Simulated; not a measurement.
This log comes from an electronic-structure code, run on zincblende MgSe. The cell was relaxed beforehand with PBEsol.

Structure:
```
CELL_PARAMETERS angstrom
0.00000 2.96857 2.96857
2.96857 0.00000 2.96857
2.96857 2.96857 0.00000
ATOMIC_POSITIONS crystal
Mg 0.00000 0.00000 0.00000
Se 0.25000 0.25000 0.25000
```

Main lines of the log:
```
Functional definition: PBEsol
Crystal: 2 atoms, lattice volume = 52.320 Å³
Basis set: ecut = 420 eV, 965 PW (Γ)
Bands: 17, of which v1, the nominal top of the filled ones, is band 13 counted from 1 (12 counted from 0)
Symmetry: 24 space group operations
k-points: 46 of 216 (irreducible under 4 space group operations, time reversal used)
preconditioner: auto → none  [insulator: Δε(μ)=2.503 eV  ℏωp=14.5 eV]
WARN: field response: ε∞ stands inside a basis, on 6×6×6 points; the force constants stand on the 6×6×6 k-mesh, whose period is 12.25 times the interband length at k = (0.0000, 0.0000, 0.0000), direct gap 2.518 eV, under 14 […]
SCF converged after 7 iterations
Free energy (F): -7338.682604 eV
Fermi energy:    4.118965 eV
--- Per-component energies (eV) ---
  E_band       = -773.109192
  E_kinetic    = 195.726973
  E_local      = -4405.149799
  E_nonlocal   = -497.534235
  E_hartree    = 1938.948228
  E_xc         = -132.709131
  E_vxc        = -136.224261
  E_paw        = -2148.493112
  E_vpaw       = 192.176118
  E_ewald      = -2290.538262
  E_core_change = 1.067313
--- Phonons (Γ-DFPT): 2 representative perturbations + reference, on 46 of 216 k-points ---
  Γ frequencies (cm⁻¹): 0.00 0.00 0.00 269.91 269.91 269.91
  ε∞ (high-frequency dielectric tensor):
        4.760508     0.000000     0.000000
        0.000000     4.760508     0.000000
        0.000000     0.000000     4.760508
  ε⁰ (static dielectric tensor: ions relaxed, cell fixed):
        7.248100     0.000000     0.000000
        0.000000     7.248100     0.000000
        0.000000     0.000000     7.248100
  ε⁰ − ε∞ (ionic part):
        2.487592     0.000000     0.000000
        0.000000     2.487592     0.000000
        0.000000     0.000000     2.487592
  Born effective charges Z* (e; rows j = field, columns β = displacement):
    site 0:
         1.89244    0.00000    0.00000
         0.00000    1.89244    0.00000
         0.00000    0.00000    1.89244
    site 1:
        -1.89244    0.00000    0.00000
         0.00000   -1.89244    0.00000
         0.00000    0.00000   -1.89244
  ε∞ is read to err by 1.2e-2, Z* by 1.7e-2 e
  optical modes at Γ without the LO–TO term, one row a degenerate level:
      ω (cm⁻¹)  modes    IR ((D/Å)²/amu)
        269.91      3            13.3371
  optical modes at Γ + LO–TO along q̂ = [1.0000, 0.0000, 0.0000]:
      ω (cm⁻¹)  modes    IR ((D/Å)²/amu)
        269.91      2             8.8914
        333.05      1             4.4457
  optical modes at Γ + LO–TO along q̂ = [0.0000, 1.0000, 0.0000]: as above
  optical modes at Γ + LO–TO along q̂ = [0.0000, 0.0000, 1.0000]: as above
```

**Question.** What input produced it? Give the YAML.

**Answer.**
```yaml
crystal:
  # lattice and atoms as above
kpoints:
  mp_grid: { grid: [6, 6, 6] }
hamiltonian:
  xc: pbesol
scf:
  occupations: { method: fixed }
phonons:
  method: dfpt
  dielectric: true
  qpoints: [[0, 0, 0]]
  rigid_motions: translations
```
Frequencies at Γ with ε∞ and Born charges come from phonons by dfpt with dielectric on. Keys that aren't typed take their defaults; thresholds and the kind of smearing can't be read off these lines.

The log's warnings on the mesh tell which of these values aren't settled.

Command: `dft run input.yaml --threads 2 --pin off --max-ram 2211MiB --backend cpu --events-out ev --progress --plain --runs-dir out`. Wall time 19 s on 2 threads of Intel(R) Xeon(R) Platinum 8375C CPU @ 2.90GHz (Ice Lake) (shared host), load about 0.6 per core; peak host memory 0.55 GiB.

The cell comes from a prototype generator: it can be a known phase or a hypothetical one. Spin polarisation is off.

The runs are scalar-relativistic, without spin-orbit coupling.
